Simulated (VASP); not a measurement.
Input of a VASP 6.6.1 run:

File INCAR:

```
SYSTEM = KCl
PREC = Accurate
ENCUT = 500
EDIFF = 1E-6
ISMEAR = -1
SIGMA = 0.01
LREAL = .False.
LASPH = .True.
NELM = 120
ALGO = Normal
ISIF = 2
LWAVE = .False.
LCHARG = .False.
GGA = CA
NBANDS = 15
GGA_COMPAT = .False.
```

File KPOINTS:

```
Automatic mesh
0
Gamma
  6 6 6
  0 0 0
```

The input POSCAR:

```
KCl
1.0
    0.0000000000      3.0392732389      3.0392732389
    3.0392732389      0.0000000000      3.0392732389
    3.0392732389      3.0392732389      0.0000000000
K Cl
1 1
Direct
    0.0000000000      0.0000000000      0.0000000000
    0.5000000000      0.5000000000      0.5000000000
```

Potentials or basis: VASP PAW LDA potentials, release 64 (K_sv, Cl).

Run with:

```sh
$ cat potpaw_LDA.64/K_sv/POTCAR potpaw_LDA.64/Cl/POTCAR > POTCAR
$ mpirun -np 1 vasp_std > vasp.out
```

Task: Predict the pressure.

Result: 0.1 GPa.

Task: Predict the band gap on the k mesh.

Result: 5.11 eV.

**The experiment to reproduce.**

From a printed reference work, monograph, for a bulk crystal of KCl: band gap 8.68 eV.

Against the measured gap of KCl, 8.68 eV (a printed reference work, monograph), the calculated 5.11 eV is off by -3.57 eV. The value is that of LDA, without temperature or zero-point motion. Semilocal functionals fall short of measured gaps as a rule.

Time and hardware: the LDA single point behind this (2 atoms in its input) took 5.5 s of wall time on one MPI rank of Intel Xeon 8481C. The host was shared with other jobs.
